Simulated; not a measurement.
**Notes on TiFe2Sn**

```
CELL_PARAMETERS angstrom
4.39401 0.00000 0.00000
2.10371 -3.76392 0.00000
0.00000 0.00000 23.13475
ATOMIC_POSITIONS crystal
Fe 0.54913 0.57173 0.47805
Fe 0.76517 0.90135 0.63259
Fe 0.85549 0.89706 0.39628
Fe 0.18309 0.25993 0.55649
Ti 0.52507 0.55267 0.36741
Ti 0.82084 0.88213 0.51663
Sn 0.21979 0.18649 0.43832
Sn 0.50719 0.58271 0.59024
```

Single point with r2SCAN, dipole correction along c with an applied field of 0.24 V/Å, no spin polarisation. Cutoff 500 eV, PAW datasets, 5×5×1 (shifted by 0.5, 0, 0 steps) k mesh, fermi-dirac filling (width 0.0493 eV).

Task: What do density and ELF say about some of the short contacts?

Result: Fe–Ti at 2.36 Å: least valence density 0.47 e/Å³ and ELF 0.28 there. Fe–Sn at 2.38 Å: least valence density 0.53 e/Å³ and ELF 0.36 there. Fe–Fe at 2.86 Å: least valence density 0.25 e/Å³ and ELF 0.46 there. These are pseudo-fields; inside the PAW spheres they differ from the all-electron ones.

Task: Is there a gap?

Result: It is a metal, with about 9.5 states/eV a cell as the mean within 0.25 eV of the Fermi level, mostly Fe d (74 %) and Ti d (12 %).

Task: Which atom feels the largest force, and which way?

Result: The largest is on Fe2: 2.61 eV/Å, components (1.45, -0.71, -2.05). It makes 104° with the line to a nearest neighbour, Sn8 at 2.38 Å.

Origin: a slab in vacuum, so it need not be a known compound. Caveats: the exchange-correlation potential is rough where the density is thin; no spin polarisation, so a magnetic state may lie lower; the k mesh is coarse if the cell is a metal; atoms or cell far from equilibrium; stress is the mean over slab and vacuum.

The run behind this (8 atoms in its input) took 2.4 min of wall time on 2 threads (processor not recorded). The program was a development build.
